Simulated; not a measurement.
## Energy ranking of Ba₃PrBr structures

Computed with DFT PBE, scalar-relativistic, plane waves, PAW, and for the lanthanide a 4f-in-core norm-conserving potential. All cells share a 660 eV cutoff and Γ-centred k meshes spaced at most about 0.3 Å⁻¹ (about 0.25 or finer for metals, 2π included). No spin polarisation.

The zero of energy is the elements' standard structures at the same level; no fitted shifts are applied. The references include crystalline Br.

Temperature and zero-point effects are left out. Larger cells and other orderings weren't all tried, so the list isn't exhaustive. The reference form of Br is held partly by dispersion forces, which this level lacks.

Invented guesses were relaxed alike, and ends that match in structure were merged. ΔE counts from the first row. Coordination counts Ba or Pr atoms around Br (for each partner element, those within 1.25 times its shortest distance or 1.15 times the sum of covalent radii, where it is the nearest in units of that sum or under 1.3; the shortest distance is added where it exceeds 1.18 times the sum of covalent radii). The ends were matched against large subsets of the Crystallography Open Database and the Materials Project, so a missing match doesn't prove that a structure is unreported.

```csv
#,reached from,type and space group,atoms,Å³/atom,coordination,ΔE (meV/atom),gap on mesh (eV),in databases
1,random cell,"antiperovskite, Pm-3m (No. 221)",5,51.2,Br 6,0,0.00,no match
2,random cell,P6/mmm (No. 191),5,70.0,Br 2,357,0.00,no match
3,Li3BrO type (Pm-3m),"antiperovskite, Pm-3m (No. 221)",5,54.0,Br 12 from 4.6 Å,520,0.00,no match
```

The lowest: Space group Pm-3m (No. 221), cubic, a = 6.348 Å. Around Ba lie 2 Br at 3.17 Å, 4 Pr at 4.49 Å and 8 Ba at 4.49 Å; Pr is surrounded by 12 Ba at 4.49 Å; Br is surrounded by 6 Ba at 3.17 Å. Its energy over the elements is −0.37 eV/atom. A negative formation energy is needed for stability but isn't enough: competing phases decide. An observed structure of this formula, if there is one, may be missing.

Space group Pm-3m (No. 221). a = 6.348 Å, b = 6.348 Å, c = 6.348 Å, α = 90.00°, β = 90.00°, γ = 90.00°
```json
{"atom": "Ba", "site": "3d", "symmetry": "4/mm.m", "x": "0.5000", "y": "0.0000", "z": "0.0000"}
{"atom": "Pr", "site": "1b", "symmetry": "m-3m", "x": "0.5000", "y": "0.5000", "z": "0.5000"}
{"atom": "Br", "site": "1a", "symmetry": "m-3m", "x": "0.0000", "y": "0.0000", "z": "0.0000"}
```

The second: Space group P6/mmm (No. 191), hexagonal, a = 8.433 Å, c = 5.679 Å. Ba is surrounded by 2 Pr at 4.22 Å and 4 Ba at 4.22 Å; Pr has 2 Br at 2.84 Å and 6 Ba at 4.22 Å; Br is surrounded by 2 Pr at 2.84 Å. Counting Ba or Pr atoms around Br, the first has Br 6 and the second has Br 2. Cells relaxed within their symmetry can be saddle points. Some candidate types were left out of the draw beforehand, so a known form may be missing.

The lanthanide is trivalent by construction, without f bands, f moments or other valences. The reference runs of the other elements, and any phases without the lanthanide, used 420 eV, which shifts energies against them by under 10 meV/atom. The lanthanide's reference is the lowest of its hcp, dhcp and fcc cells.
